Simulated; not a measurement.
Level of theory: DFT PBE, scalar-relativistic, plane waves, PAW. Settings: cutoff 420 eV, Γ-centred meshes spaced at most about 0.3 Å⁻¹, and about 0.25 Å⁻¹ or finer for metals (2π included), Gaussian smearing. Collinear spin in cells that started with moments and kept them past the coarse steps, no spin elsewhere.

These are static total energies at zero pressure. All come from trial cells, and lower structures may exist.

Problem. These unrelaxed guesses for VPbS3 are each relaxed within their symmetry. Order them by the energy at which they end, lowest first.
A.

```
V Pb S
1.0
     4.66547    0.00000    0.00000
     0.00000    4.66547    0.00000
     0.00000    0.00000    4.66547
V Pb S
1 1 3
Direct
  0.00000 0.00000 0.00000
  0.50000 0.50000 0.50000
  0.50000 0.00000 0.00000
  0.00000 0.50000 0.00000
  0.00000 0.00000 0.50000
```

B.

```
V Pb S
1.0
     4.64141    0.00000    0.00000
     0.00000    4.64141    0.00000
     0.00000    0.00000    4.64231
V Pb S
1 1 3
Direct
  0.00000 0.00000 0.49788
  0.50000 0.50000 0.99642
  0.00000 0.50000 0.49889
  0.50000 0.00000 0.49889
  0.00000 0.00000 0.99794
```

Solution. B (ends in P4mm, 0 meV/atom), A (ends in Pm-3m, cubic perovskite type, 131 meV/atom).

Weakly bound directions are ill-defined at this level, which has no dispersion term (P4mm), and this can change margins and order among such cells. These runs have no spin–orbit coupling, which can matter for Pb. No Hubbard U is applied to the 3d shell of V. Another magnetic order may lie lower. Cells relaxed within their symmetry can be saddle points. Some types were kept out of the candidates beforehand, so the set may lack a known form.

Timing: of two of the runs behind this (PBE cell relaxation; inputs of 5 atoms), the shorter took 31 s of wall time and the longer 59 s, on one thread of Intel Xeon 6975P-C (Granite Rapids). Launch command: `dft run input.yaml --threads 1 --pin off --max-ram 2560MiB --backend cpu --events-out ev --progress --plain --runs-dir out`. The hosts were shared, so the times are rough. The program was a development build.
